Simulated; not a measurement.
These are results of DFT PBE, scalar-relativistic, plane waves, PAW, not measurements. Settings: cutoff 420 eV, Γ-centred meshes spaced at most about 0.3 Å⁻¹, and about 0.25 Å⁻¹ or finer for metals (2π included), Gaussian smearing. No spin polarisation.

All energies are static (0 K, no zero-point motion).

Two relaxed structures of Cd2TeSe5:

A.

```cif
data_structure
_symmetry_space_group_name_H-M 'I4/m'
_symmetry_Int_Tables_number 87
_cell_length_a 7.7005
_cell_length_b 7.7005
_cell_length_c 6.9649
_cell_angle_alpha 90.000
_cell_angle_beta 90.000
_cell_angle_gamma 90.000
_cell_volume 413.00
loop_
_atom_site_label
_atom_site_type_symbol
_atom_site_symmetry_multiplicity
_atom_site_Wyckoff_symbol
_atom_site_fract_x
_atom_site_fract_y
_atom_site_fract_z
_atom_site_occupancy
Cd1 Cd 4 d 0.50000 0.00000 0.25000 1
Te1 Te 2 a 0.00000 0.00000 0.00000 1
Se1 Se 8 h 0.68671 0.19685 0.00000 1
Se2 Se 2 b 0.00000 0.00000 0.50000 1
```

B.

```cif
data_structure
_symmetry_space_group_name_H-M 'C2/m'
_symmetry_Int_Tables_number 12
_cell_length_a 8.3137
_cell_length_b 5.6949
_cell_length_c 8.3838
_cell_angle_alpha 90.000
_cell_angle_beta 94.504
_cell_angle_gamma 90.000
_cell_volume 395.71
loop_
_atom_site_label
_atom_site_type_symbol
_atom_site_symmetry_multiplicity
_atom_site_Wyckoff_symbol
_atom_site_fract_x
_atom_site_fract_y
_atom_site_fract_z
_atom_site_occupancy
Cd1 Cd 4 i 0.26405 0.00000 0.74622 1
Te1 Te 2 a 0.00000 0.00000 0.00000 1
Se1 Se 2 c 0.00000 0.00000 0.50000 1
Se2 Se 2 b 0.50000 0.00000 0.00000 1
Se3 Se 2 d 0.50000 0.00000 0.50000 1
Se4 Se 4 i 0.22771 0.00000 0.28380 1
```

Question: Which form is favoured at zero pressure, and by what margin per atom?

Answer: A is lower, by 40 meV/atom. A has space group I4/m (No. 87), 25.8 Å³/atom and no gap on its mesh; B has space group C2/m (No. 12), 24.7 Å³/atom and no gap. Counting Se atoms around Cd and Te (those within 1.25 times the shortest such distance or 1.15 times the sum of covalent radii; a plus sign parts nearer from farther groups), A has Cd 4, Te 4+2 and B has Cd 5, Te 4. The lower one is the more open, so pressure narrows the difference. Both come from invented guesses.

Spin–orbit coupling, which can matter for Te, is left out. Cells relaxed within their symmetry can be saddle points.

The tetragonal form is favoured, probably because Cd has four close Se neighbours in a roughly tetrahedral arrangement, as in CdSe, where its s and p orbitals form strong polar bonds. The denser monoclinic form gives Cd a fifth Se neighbour, but its Cd–Se bonds are longer, so closer packing does not pay at zero pressure. Te differs less: both forms place it in a nearly planar square of Se, and the two extra neighbours in A are too distant to count as full bonds.

Both structures also contain a Se atom surrounded by four others at distances well beyond a normal Se–Se single bond. This suggests electron-rich, multicentre bonding, which fits the missing gap. Yet the composition could be charge-balanced with divalent Cd, tetravalent Te and one Se–Se pair per formula unit, so metallicity may belong to these arrangements rather than to the compound. The energy difference ranks only these two forms and says nothing about stability against separation into CdSe, Te and Se.
